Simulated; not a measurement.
**6 guesses for Zr2Al3N and where they end**

Level of theory: DFT PBE, scalar-relativistic, plane waves, PAW. All cells share a 420 eV cutoff and Γ-centred k meshes spaced at most about 0.3 Å⁻¹ (about 0.25 or finer for metals, 2π included). No spin polarisation in the final relaxations.

Each guess was relaxed in cell and atoms at zero pressure, within the symmetry of its start. These are static total energies at zero pressure. Coordination counts Al or Zr atoms around N (for each partner element, those within 1.25 times its shortest distance or 1.15 times the sum of covalent radii, where it is the nearest in units of that sum or under 1.3; the shortest distance is added where it is long for a bond).

| guess | made from | start group | V start (Å³/atom) | end group | V end (Å³/atom) | coordination at the end | gap on mesh (eV) | E over the lowest end (meV/atom) |
| --- | --- | --- | --- | --- | --- | --- | --- | --- |
| 1 | CeB2Ir3 type | P6/mmm | 13.8 | P6/mmm | 19.4 | N 6 from 3.0 Å | 0 | 840 |
| 2 | Li2GaCu3 type | R-3m | 15.9 | R-3m | 16.0 | N 12 from 2.5 Å | 0 | 119 |
| 3 | random cell | P6mm | 16.4 | P6mm | 17.5 | N 7 | 0 | 509 |
| 4 | CsLi2I3 type | P-4m2 | 16.4 | P-4m2 | 17.0 | N 8 from 2.4 Å | 0 | 427 |
| 5 | random cell | P-62m | 14.6 | ? | ? | ? | ? | ? |
| 6 | Li2PrO3 type | Cmmm | 14.2 | Cmmm | 17.3 | N 4 | 0 | 0 |

Guess 5 as it starts:

```
CELL_PARAMETERS angstrom
3.67600 0.00000 0.00000
-1.83800 3.18351 0.00000
0.00000 0.00000 7.48106
ATOMIC_POSITIONS crystal
Zr 0.00000 0.00000 0.77279
Zr 0.00000 0.00000 0.22721
Al 0.27490 0.00000 0.00000
Al 0.00000 0.27490 0.00000
Al 0.72510 0.72510 0.00000
N 0.00000 0.00000 0.50000
```

Task: Fill in the missing row: what does this guess relax into, and where does it rank?

Result: It ends in space group P6/mmm (No. 191), with a = 5.274 Å, c = 6.790 Å, 27.3 Å³/atom and no gap. It lies 196 meV/atom over the lowest end, above guess 2 and below guess 4. Counting Al or Zr atoms around N, this end has N 2 and the lowest (guess 6) has N 4.

```cif
data_structure
_symmetry_space_group_name_H-M 'P6/mmm'
_symmetry_Int_Tables_number 191
_cell_length_a 5.2744
_cell_length_b 5.2744
_cell_length_c 6.7902
_cell_angle_alpha 90.000
_cell_angle_beta 90.000
_cell_angle_gamma 120.000
_cell_volume 163.59
loop_
_atom_site_label
_atom_site_type_symbol
_atom_site_symmetry_multiplicity
_atom_site_Wyckoff_symbol
_atom_site_fract_x
_atom_site_fract_y
_atom_site_fract_z
_atom_site_occupancy
Zr1 Zr 2 e 0.00000 0.00000 0.78054 1
Al1 Al 3 f 0.50000 0.00000 0.00000 1
N1 N 1 b 0.00000 0.00000 0.50000 1
```

Energies over the elements count from the elements' standard structures at the same level (N₂ as a molecule), with no fitted energy shifts.

Task: Is the lowest end bound against the elements?

Result: Yes: its formation energy is −0.17 eV/atom. It lies below the elements, which doesn't yet make it stable against other compounds or structures.

A magnetic state wasn't ruled out in cells without spin, among them P-4m2, P6mm. Cells relaxed within their symmetry can be saddle points. A lower structure may well exist outside this small set. Some structure types and database cells were kept out of the candidates from the start, so a known form may be missing.

Cost: 6 of the runs behind this (PBE cell relaxation; inputs of 6 atoms) needed 71 s to 4.2 min of wall time each (median 2.4 min), on one thread of Arm Neoverse V2. Launch command: `dft run input.yaml --threads 1 --pin off --max-ram 2560MiB --backend cpu --events-out ev --progress --plain --runs-dir out`. The hosts were shared, so the times are rough. The program was a development build.
